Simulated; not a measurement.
## Is this Sc2Al structure a true minimum?

The structure comes from a generated guess, relaxed at this level; another structure or a mixture of phases may lie lower.

The calculation used DFT PBE, scalar-relativistic, plane waves, PAW. Cutoff 420 eV; k points 20×20×20 on the computed 3-atom cell (Γ-centred); Gaussian smearing, width 0.10 eV; no spin polarisation.

The cell below (3 atoms, space group I4/mmm (No. 139)) is relaxed within its symmetry.

```
Sc Al
1.0
    -1.58473    1.58473    6.36602
     1.58473   -1.58473    6.36602
     1.58473    1.58473   -6.36602
Sc Al
2 1
Direct
  0.34570 0.34570 0.00000
  0.65430 0.65430 0.00000
  0.00000 0.00000 0.00000
```

For the test a repeat of it with 6 atoms (edges 3.17, 6.34, 6.75 Å) was strained at random (σ = 1.5 % a component), the atoms were moved at random (σ = 0.15 Å), and all was relaxed again on a coarse 8×4×8 mesh (in the run’s order of axes) with 0.20 eV smearing, with no symmetry imposed.

Question: Does it come back?

Answer: It returns, within 1 meV/atom of the unmoved cell on that mesh and with the same symmetry when read at 0.1 Å (C2/m at 0.01 Å, so small strains and shifts remain). So it is stable against the distortions that fit this cell and that this random move excites. Modes that don't fit the cell aren't tested.

Wall time of the runs, where recorded: PBE single point (6 atoms), 13 s; PBE cell relaxation (2 runs, 3 to 6 atoms), 2.1 to 3.6 min each. They ran on one thread of Intel Xeon Platinum 8488C (Sapphire Rapids). The times give a sense of scale, and aren't a controlled comparison. The hosts were shared, and the program was a development build.
